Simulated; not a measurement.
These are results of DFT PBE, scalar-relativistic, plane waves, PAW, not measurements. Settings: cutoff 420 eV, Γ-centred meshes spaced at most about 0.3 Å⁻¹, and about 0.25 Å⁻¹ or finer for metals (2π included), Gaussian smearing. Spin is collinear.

These are static total energies at zero pressure.

Problem. Which of these relaxed structures of InCo3N4 is the lowest in energy?
A.
(parallel moments up to 0.8 μB)
```xyz
8
Lattice="5.1000 0.0000 0.0000 0.0000 5.1000 0.0000 0.0000 0.0000 4.6797" Properties=species:S:1:pos:R:3 pbc="T T T"
In    0.0000    0.0000    0.0000
Co    2.5500    0.0000    0.0000
Co    0.0000    2.5500    0.0000
Co    2.5500    2.5500    0.0000
N     0.0000    2.5500    1.7613
N     2.5500    0.0000    2.9183
N     0.0000    2.5500    2.9183
N     2.5500    0.0000    1.7613
```

B.
(parallel moments up to 0.4 μB)
```xyz
8
Lattice="2.7163 0.0000 0.0000 0.0000 2.7163 0.0000 0.0000 0.0000 14.6882" Properties=species:S:1:pos:R:3 pbc="T T T"
In    1.3582    1.3582    0.0000
Co    1.3582    1.3582    2.8305
Co    1.3582    1.3582    7.3441
Co    1.3582    1.3582   11.8577
N     0.0000    0.0000   11.8339
N     0.0000    0.0000    2.8543
N     0.0000    0.0000    6.6909
N     0.0000    0.0000    7.9973
```

Solution. A. The other, B, lies 0.35 eV/atom higher. Forms: A P4/mmm; B P4/mmm. Counting N atoms around Co and In (those within 1.25 times the shortest such distance or 1.15 times the sum of covalent radii; the shortest distance is added where it is long for a bond; a slash parts the counts of unlike sites): A has In 8 from 3.1 Å, Co 2/8 from 3.1 Å; B has In 8 from 3.4 Å, Co 4/8. A and B both hold N–N pairs. Both come from invented guesses. Even the lowest of the cells shown lies +0.38 eV/atom against the elements.

No dispersion correction is applied, so the spacing and binding between layers, chains or molecules are poorly described (P4/mmm at 13.5 Å³/atom), and this can change margins and order among such cells. The magnetic state reached may not be the lowest. Cells relaxed within their symmetry can be saddle points. Some candidate types were left out of the draw beforehand, so a known form may be missing.
